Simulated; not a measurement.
# CuO (P4/nmm): settings compared, part 2 of 2

### Step 3. Single point, r2SCAN, 11.02 Å³/atom (volume scaled by 0.94)

The input, input.yaml:

```yaml
crystal:
  lattice:
    - [3.1106712801, 0.0, 0.0]
    - [0.0, 3.1106712801, 0.0]
    - [0.0, 0.0, 4.5546168319]
  atoms:
    - { symbol: Cu, position: [0.0, 0.0, 0.0] }
    - { symbol: Cu, position: [0.5, 0.5, 0.0] }
    - { symbol: O, position: [0.5, 0.0, 0.267] }
    - { symbol: O, position: [0.0, 0.5, 0.733] }
hamiltonian:
  xc: r2scan
  pseudopotentials: { kind: paw }
kpoints:
  mp_grid: { grid: [8, 8, 6] }
scf:
  occupations: { method: fermi_dirac, width: 0.05 }
output:
  forces: true
  stress: true
  eigenvalues: true
```

Potentials or basis: built-in PAW.

The run is started by

```console
$ dft run input.yaml --threads 2 --pin off --max-ram 5632MiB --backend cpu --events-out ev --progress --plain --runs-dir out
```

Wall time 6 s (2 threads of Arm Neoverse V1, shared host); peak memory 0.46 GiB.

Results (log left out):

- Free energy: -14393.0844 eV
- Pressure: 22.6 GPa
- Largest force: 0.658 eV/Å
- Band gap on the k mesh: none (metal or under the smearing width)

Caveat: the run has no spin polarisation; semilocal functionals often make such compounds metallic where correlation or magnetic order opens a gap, which also shifts bond lengths; the PAW data sets come from PBE, with cores solved anew for the run's functional, which leaves a small shift of forces and pressure.

### Step 4. Single point, r2SCAN, 11.25 Å³/atom (volume scaled by 0.96)

Edit input.yaml of step 3 so:

```diff
@@ -2,5 +2,5 @@
   lattice:
-    - [3.1106712801, 0.0, 0.0]
-    - [0.0, 3.1106712801, 0.0]
-    - [0.0, 0.0, 4.5546168319]
+    - [3.1325781376, 0.0, 0.0]
+    - [0.0, 3.1325781376, 0.0]
+    - [0.0, 0.0, 4.5866926551]
   atoms:
@@ -21 +21,5 @@
   eigenvalues: true
+  write_density: true
+  write_potential: true
+  elf: true
+  volumetric_format: npy
```

The run is started by

```console
$ dft run input.yaml --threads 2 --pin off --max-ram 5632MiB --backend cpu --events-out ev --progress --plain --runs-dir out
```

Wall time 7.3 s (2 threads of Arm Neoverse V1, shared host); peak memory 0.46 GiB.

The run converged. Its results:

```yaml
Free_energy: -14393.2031 eV
Pressure: 18.1 GPa
Largest_force: 0.950 eV/Å
Band_gap_on_the_k_mesh: none (metal or under the smearing width)
```

Caveat: the run has no spin polarisation; semilocal functionals often make such compounds metallic where correlation or magnetic order opens a gap, which also shifts bond lengths; the PAW data sets come from PBE, with cores solved anew for the run's functional, which leaves a small shift of forces and pressure.

### Step 5. Single point, r2SCAN, 11.49 Å³/atom (volume scaled by 0.98)

Edit input.yaml of step 4 so:

```diff
@@ -2,5 +2,5 @@
   lattice:
-    - [3.1325781376, 0.0, 0.0]
-    - [0.0, 3.1325781376, 0.0]
-    - [0.0, 0.0, 4.5866926551]
+    - [3.1541828075, 0.0, 0.0]
+    - [0.0, 3.1541828075, 0.0]
+    - [0.0, 0.0, 4.6183260179]
   atoms:
@@ -21,5 +21 @@
   eigenvalues: true
-  write_density: true
-  write_potential: true
-  elf: true
-  volumetric_format: npy
```

The run is started by

```console
$ dft run input.yaml --threads 2 --pin off --max-ram 5632MiB --backend cpu --events-out ev --progress --plain --runs-dir out
```

Wall time 6.1 s (2 threads of Arm Neoverse V1, shared host); peak memory 0.46 GiB.

It converged, with:

| Quantity | Value |
| --- | --- |
| Free energy | -14393.2966 eV |
| Pressure | 14.0 GPa |
| Largest force | 1.217 eV/Å |
| Band gap on the k mesh | none (metal or under the smearing width) |

Caveat: the run has no spin polarisation; semilocal functionals often make such compounds metallic where correlation or magnetic order opens a gap, which also shifts bond lengths; the PAW data sets come from PBE, with cores solved anew for the run's functional, which leaves a small shift of forces and pressure; forces of over 1 eV/Å show positions far from the minimum, so gaps and moduli don't describe the material at rest.

### Step 6. Single point, r2SCAN, 11.72 Å³/atom

Edit input.yaml of step 5 so:

```diff
@@ -2,5 +2,5 @@
   lattice:
-    - [3.1541828075, 0.0, 0.0]
-    - [0.0, 3.1541828075, 0.0]
-    - [0.0, 0.0, 4.6183260179]
+    - [3.1754955, 0.0, 0.0]
+    - [0.0, 3.1754955, 0.0]
+    - [0.0, 0.0, 4.64953187]
   atoms:
```

Potentials or basis: built-in PAW.

The run is started by

```console
$ dft run input.yaml --threads 2 --pin off --max-ram 5632MiB --backend cpu --events-out ev --progress --plain --runs-dir out
```

Wall time 6.1 s (2 threads of Arm Neoverse V1, shared host); peak memory 0.46 GiB.

The run converged. Its results:

* Free energy: -14393.3675 eV
* Pressure: 10.3 GPa
* Largest force: 1.463 eV/Å
* Band gap on the k mesh: none (metal or under the smearing width)

Caveat: the run has no spin polarisation; semilocal functionals often make such compounds metallic where correlation or magnetic order opens a gap, which also shifts bond lengths; the PAW data sets come from PBE, with cores solved anew for the run's functional, which leaves a small shift of forces and pressure; forces of over 1 eV/Å show positions far from the minimum, so gaps and moduli don't describe the material at rest.

### Step 7. Single point, r2SCAN, 11.96 Å³/atom (volume scaled by 1.02)

Edit input.yaml of step 6 so:

```diff
@@ -2,5 +2,5 @@
   lattice:
-    - [3.1754955, 0.0, 0.0]
-    - [0.0, 3.1754955, 0.0]
-    - [0.0, 0.0, 4.64953187]
+    - [3.1965258844, 0.0, 0.0]
+    - [0.0, 3.1965258844, 0.0]
+    - [0.0, 0.0, 4.6803243692]
   atoms:
```

The run is started by

```console
$ dft run input.yaml --threads 2 --pin off --max-ram 5632MiB --backend cpu --events-out ev --progress --plain --runs-dir out
```

Run time: 6.1 s. Hardware: 2 threads of Arm Neoverse V1, shared host; peak memory 0.46 GiB.

It converged, with:

```yaml
Free_energy: -14393.4180 eV
Pressure: 7.0 GPa
Largest_force: 1.688 eV/Å
Band_gap_on_the_k_mesh: none (metal or under the smearing width)
```

Caveat: the run has no spin polarisation; semilocal functionals often make such compounds metallic where correlation or magnetic order opens a gap, which also shifts bond lengths; the PAW data sets come from PBE, with cores solved anew for the run's functional, which leaves a small shift of forces and pressure; forces of over 1 eV/Å show positions far from the minimum, so gaps and moduli don't describe the material at rest.

### Step 8. Single point, r2SCAN, 12.19 Å³/atom (volume scaled by 1.04)

Edit input.yaml of step 7 so:

```diff
@@ -2,5 +2,5 @@
   lattice:
-    - [3.1965258844, 0.0, 0.0]
-    - [0.0, 3.1965258844, 0.0]
-    - [0.0, 0.0, 4.6803243692]
+    - [3.2172831276, 0.0, 0.0]
+    - [0.0, 3.2172831276, 0.0]
+    - [0.0, 0.0, 4.7107169375]
   atoms:
@@ -21 +21,5 @@
   eigenvalues: true
+  write_density: true
+  write_potential: true
+  elf: true
+  volumetric_format: npy
```

The run is started by

```console
$ dft run input.yaml --threads 2 --pin off --max-ram 5632MiB --backend cpu --events-out ev --progress --plain --runs-dir out
```

Run time: 7.6 s. Hardware: 2 threads of Arm Neoverse V1, shared host; peak memory 0.46 GiB.

It converged, with:

| Quantity | Value |
| --- | --- |
| Free energy | -14393.4502 eV |
| Pressure | 4.1 GPa |
| Largest force | 1.895 eV/Å |
| Band gap on the k mesh | none (metal or under the smearing width) |

Caveat: the run has no spin polarisation; semilocal functionals often make such compounds metallic where correlation or magnetic order opens a gap, which also shifts bond lengths; the PAW data sets come from PBE, with cores solved anew for the run's functional, which leaves a small shift of forces and pressure; forces of over 1 eV/Å show positions far from the minimum, so gaps and moduli don't describe the material at rest.

### Step 9. Single point, r2SCAN, 12.42 Å³/atom (volume scaled by 1.06)

Edit input.yaml of step 8 so:

```diff
@@ -2,5 +2,5 @@
   lattice:
-    - [3.2172831276, 0.0, 0.0]
-    - [0.0, 3.2172831276, 0.0]
-    - [0.0, 0.0, 4.7107169375]
+    - [3.2377759293, 0.0, 0.0]
+    - [0.0, 3.2377759293, 0.0]
+    - [0.0, 0.0, 4.7407223129]
   atoms:
@@ -21,5 +21 @@
   eigenvalues: true
-  write_density: true
-  write_potential: true
-  elf: true
-  volumetric_format: npy
```

Potentials or basis: built-in PAW.

The run is started by

```console
$ dft run input.yaml --threads 2 --pin off --max-ram 5632MiB --backend cpu --events-out ev --progress --plain --runs-dir out
```

Run time: 6.2 s. Hardware: 2 threads of Arm Neoverse V1, shared host; peak memory 0.47 GiB.

It converged, with:

```yaml
Free_energy: -14393.4660 eV
Pressure: 1.4 GPa
Largest_force: 2.084 eV/Å
Band_gap_on_the_k_mesh: none (metal or under the smearing width)
```

Caveat: the run has no spin polarisation; semilocal functionals often make such compounds metallic where correlation or magnetic order opens a gap, which also shifts bond lengths; the PAW data sets come from PBE, with cores solved anew for the run's functional, which leaves a small shift of forces and pressure; forces of over 1 eV/Å show positions far from the minimum, so gaps and moduli don't describe the material at rest.

### Step 10. Equation of state, r2SCAN

Potentials or basis: built-in PAW.

This step only gathers the single runs of the series.

Results:

- Equilibrium volume: 12.56 Å³/atom (rough: see the caveat)
- Bulk modulus at fixed shape and positions: 128 GPa (rough)

Energy against volume, from the lowest point:
| volume (Å³/atom) | energy (meV/atom) |
| --- | --- |
| 11.018 | 95.41 |
| 11.252 | 65.73 |
| 11.487 | 42.36 |
| 11.721 | 24.63 |
| 11.956 | 12.00 |
| 12.190 | 3.95 |
| 12.424 | 0.00 |

Caveat: the minimum lies near or beyond the end of the volumes run; the cell was scaled at fixed shape and fractional positions, which overstates the stiffness of a crystal with free parameters, most of all of layers and chains; the PAW data sets were made with another functional, which shifts forces and pressure a little; the run has no spin polarisation.
